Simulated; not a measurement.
Method: DFT PBE, scalar-relativistic, plane waves, PAW. All cells share a 420 eV cutoff and Γ-centred k meshes spaced at most about 0.3 Å⁻¹ (about 0.25 or finer for metals, 2π included). No spin polarisation.

These are static total energies at zero pressure.

Two forms of Sc2AlP3 were relaxed alike.

A.

```
CELL_PARAMETERS angstrom
4.09871 0.00000 0.00000
-2.04935 3.54958 0.00000
0.00000 0.00000 7.17638
ATOMIC_POSITIONS crystal
Sc 0.66667 0.33333 0.27964
Sc 0.66667 0.33333 0.72036
Al 0.00000 0.00000 0.00000
P 0.00000 0.00000 0.50000
P 0.33333 0.66667 0.00000
P 0.33333 0.66667 0.50000
```

B.

```
CELL_PARAMETERS angstrom
2.61721 -6.04537 0.00000
2.61721 6.04537 0.00000
0.00000 0.00000 3.84430
ATOMIC_POSITIONS crystal
Sc 0.64706 0.35294 0.50000
Sc 0.35294 0.64706 0.50000
Al 0.00000 0.00000 0.00000
P 0.13931 0.86069 0.50000
P 0.86069 0.13931 0.50000
P 0.50000 0.50000 0.00000
```

**Question.** Which is lower in energy, and by how much?

**Answer.** B is lower, by 0.34 eV/atom. A has space group P-6m2 (No. 187), 17.4 Å³/atom and no gap on its mesh; B has space group Cmmm (No. 65), 20.3 Å³/atom and no gap. Counting P atoms around Al and Sc (those within 1.25 times the shortest such distance or 1.15 times the sum of covalent radii; a plus sign parts nearer from farther groups), A has Sc 6+3, Al 3 and B has Sc 5, Al 6. A holds P–P nets (shortest 2.37 Å); in B the shortest P–P distance is 3.37 Å. The lower one is the more open, so pressure narrows the difference. Both come from invented guesses.

Cells relaxed within their symmetry can be saddle points.
